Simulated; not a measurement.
Method: DFT PBE, scalar-relativistic, plane waves, PAW. All cells share a 420 eV cutoff and Γ-centred k meshes spaced at most about 0.3 Å⁻¹ (about 0.25 or finer for metals, 2π included). No spin polarisation.

These are static total energies at zero pressure.

**Question.** Order these relaxed structures of Si4N by energy, lowest first, with the energy over the lowest of them.
A.

```
CELL_PARAMETERS angstrom
-3.28131 3.28131 1.49625
3.28131 -3.28131 1.49625
3.28131 3.28131 -1.49625
ATOMIC_POSITIONS crystal
Si 0.50000 0.23065 0.73065
Si 0.23065 0.50000 0.73065
Si 0.50000 0.76935 0.26935
Si 0.76935 0.50000 0.26935
N 0.00000 0.00000 0.00000
```

B.

```
CELL_PARAMETERS angstrom
2.76518 0.00000 0.00000
-0.97213 5.63837 0.00000
-0.37094 -1.19798 9.04213
ATOMIC_POSITIONS crystal
Si 0.31239 0.13051 0.21452
Si 0.05092 0.63657 0.07771
Si 0.40125 0.44740 0.43881
Si 0.11126 0.77128 0.33247
Si 0.12423 0.07295 0.55737
Si 0.69966 0.68992 0.67653
Si 0.46974 0.33990 0.80627
Si 0.67024 0.98082 0.88620
N 0.17235 0.94088 0.01247
N 0.48797 0.48978 0.99766
```

**Answer.** B (0 meV/atom), A (644 meV/atom). Forms: B P1; A I4/mmm. Counting Si atoms around N (those within 1.25 times the shortest such distance or 1.15 times the sum of covalent radii, 1.27 where that leaves under three; the shortest distance is added where it exceeds 1.18 times the sum of covalent radii; a slash parts the counts of unlike sites): B has N 3/4; A has N 8 from 2.3 Å. B holds Si–Si nets (shortest 2.35 Å); A holds Si–Si bonds in all directions (shortest 2.50 Å). Origin: A, invented; B, invented, then shaken at random and relaxed again. The lowest form computed isn't among them: it has space group P-1 (No. 2), 15.2 Å³/atom and lies 100 meV/atom below the best shown. Even the lowest of the cells shown lies +0.09 eV/atom against the elements.

Cells relaxed within their symmetry can be saddle points. Some candidate types were left out of the draw beforehand, so a known form may be missing.
